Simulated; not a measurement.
input.yaml

```yaml
crystal:
  lattice:
    - [2.5533079737, 0.0, 0.0]
    - [0.0, 2.5533079737, 0.0]
    - [0.0, 0.0, 2.5533079737]
  atoms:
    - { symbol: Ir, position: [0.0, 0.0, 0.0] }
hamiltonian:
  xc: r2scan
  pseudopotentials:
    kind: paw
    paw:
      Ir: "pseudopotentials/Ir.paw"
basis:
  ecutwfc: 500
  fft_grid_basis: typed
kpoints:
  mp_grid: { grid: [20, 20, 20], shift: [0, 0, 0] }
magnetization:
  spin_polarized: false
scf:
  occupations: { method: fermi_dirac, width: 0.1 }
output:
  write_density: true
  write_potential: true
  elf: true
  volumetric_format: npy
```

Output

```
Engine: dft, x86_64-unknown-linux-gnu
Pseudopotentials: kind: paw
Pseudopotential: Ir, paw, valence charge 17, recommended cutoff 500 eV (meta_gga) 
Functional definition: r2SCAN
  parameter k0 = 0.174
  parameter k1 = 0.065
  parameter a1 = 4.9479
  exchange = r2scan_x(k0 = k0, k1 = k1, a1 = a1)
  correlation = r2scan_c
Crystal: 1 atoms, lattice volume = 16.646 Å³
Basis set: ecut = 500 eV, 437 PW (Γ), exchange–correlation on 80×80×80 points (64 copies of the dense FFT grid, shifted against one another)
Bands: 13, of which v1, the nominal top of the filled ones, is band 9 counted from 1 (8 counted from 0)
Symmetry: 48 space group operations
Space group: Pm-3m (ITA 221), of the structure as read, at distance tolerance 2.6e-5 Å
k-points: 286 of 8000
Non-local potential: Ir, projectors of the file, l = 0: 3, l = 1: 2, l = 2: 2, l = 3: 1
PAW form: soft (Blöchl's): semilocal exchange-correlation on the pseudo side does not see the compensation charge
PAW frozen core: Ir, regenerated for the run's functional (the file was generated under x = pbe(κ = 0.804, μ = 0.2195149727645171), c = pbe(β = 0.06672455060314922))
PAW one-centre angular grid: Ir, 590 points (default); XC on 160 Gauss nodes
Initial density: superposition of atomic densities (neutral atoms: chi_scale 0, normalization atom), corrected by the library's trained network
Initial wavefunctions: pseudopotential atomic-orbital guess
Functional: x = r2scan, c = r2scan; τ floored in thin density (d = 2e-4 eV/Å³)
SCF iter   1: F=—  HF=-11947.691111 eV  |F-HF|=—  |Δ(HF+E_count)|=         —  Δρ=1.04e-2  dr2=1.13e-2  dr2_τ=2.60e-2  ethr=1.77e-3  ⟨swp⟩=5.0  Hψ=21603  notcnv=0
SCF iter   2: F=—  HF=-11947.715675 eV  |F-HF|=—  |Δ(HF+E_count)|=   2.46e-2  Δρ=6.62e-3  dr2=5.59e-3  dr2_τ=3.18e-4  ethr=6.66e-5  ⟨swp⟩=2.2  Hψ=7055  notcnv=0  defer=29
SCF iter   3: F=—  HF=-11947.715191 eV  |F-HF|=—  |Δ(HF+E_count)|=   4.84e-4  Δρ=2.10e-3  dr2=7.40e-4  dr2_τ=1.34e-4  ethr=3.29e-5  ⟨swp⟩=2.0  Hψ=5660  notcnv=0  defer=29
SCF iter   4: F=—  HF=-11947.714964 eV  |F-HF|=—  |Δ(HF+E_count)|=   2.27e-4  Δρ=1.36e-4  dr2=2.67e-6  dr2_τ=8.51e-6  ethr=4.35e-6  ⟨swp⟩=2.2  Hψ=5167  notcnv=0  defer=29
SCF iter   5: F=—  HF=-11947.714969 eV  |F-HF|=—  |Δ(HF+E_count)|=   4.38e-6  Δρ=4.28e-5  dr2=2.00e-7  dr2_τ=2.96e-8  ethr=1.57e-8  ⟨swp⟩=2.2  Hψ=5606  notcnv=0  defer=29
SCF iter   6: F=-11947.714969 eV  HF=-11947.714969 eV  |F-HF|=1.15e-8  |Δ(HF+E_count)|=   3.96e-7  Δρ=1.50e-5  dr2=4.40e-8  dr2_τ=2.68e-9  ethr=5.88e-10  ⟨swp⟩=3.5  Hψ=12089  notcnv=0
SCF 1 converged in 6 iterations: F = -11947.714969 eV  dr2 = 4.40e-8
SCF converged after 6 iterations
Free energy (F): -11947.714969 eV
Harris-Foulkes:  -11947.714969 eV  (|F-HF|=1.15e-8)
Internal energy: -11947.669507 eV  (E = F + TS)
E sigma→0 (E₀):  -11947.692238 eV
Entropy (-TS):   -0.045462 eV (-45.462 meV/atom)
Fermi energy:    20.610787 eV
--- Per-component energies (eV) ---
  E_band       = -171.605743
  E_kinetic    = 622.816919
  E_local      = -1340.204344  (includes V_loc(G=0)·N_el)
  E_nonlocal   = 76.006471
  E_hartree    = 510.768594
  E_xc         = -254.268209
  E_vxc        = -331.828139  (∫ρ·V_xc dr)
  E_paw        = -9250.293748  (= ΣΔE_a)
  E_vpaw       = -240.626179  (= ΣTr[D̂ρ^β])
  E_aug_tail   = -0.000014  (compensation charges beyond the density's cutoff)
  E_vtau       = 20.700615  (kinetic-family band-sum trace: ∫τ·v_τ [+ j·A + Jᵃ·Aᵃ] dr)
  E_ewald      = -2312.178282
  E_core_change = -0.316894  (= ΣΔE_core)
  E_smearing   = -0.045462  (= −TS)
  E_closure    = -0.000000  (closes the sum)
  Σ components = -11947.714969   (vs F -11947.714969, Δ=0.00e0)
--- Band table (eV; the first three rows and the last of 286) ---
  k-point 0: bands = ["-73.6112", "-29.4862", "-29.4862", "-29.4862", "11.1231", "14.2650", "14.2650", "21.9824", "21.9824", "21.9824", "36.8139", "36.8139", "36.8139"]
  k-point 1: bands = ["-73.6098", "-29.5075", "-29.4845", "-29.4845", "11.2063", "14.2822", "14.3454", "21.8892", "21.8892", "21.9894", "36.2908", "36.9695", "36.9695"]
  k-point 2: bands = ["-73.6058", "-29.5689", "-29.4794", "-29.4794", "11.4441", "14.3325", "14.5909", "21.6279", "21.6279", "22.0098", "35.0710", "37.4144", "37.4144"]
  k-point 285: bands = ["-73.4426", "-30.1278", "-30.1278", "-30.1278", "15.1278", "15.1278", "15.1278", "24.4158", "24.4158", "30.4385", "31.9522", "31.9522", "31.9522"]
```

Launched by

```sh
dft run input.yaml --threads 1 --pin off --max-ram 3584MiB --backend cpu --events-out ev --progress --plain --runs-dir out
```

On 1 thread of Intel(R) Xeon(R) Platinum 8259CL CPU @ 2.50GHz (Skylake/Cascade Lake) (shared host) this took about 13 s of wall time and 11 s of CPU time.
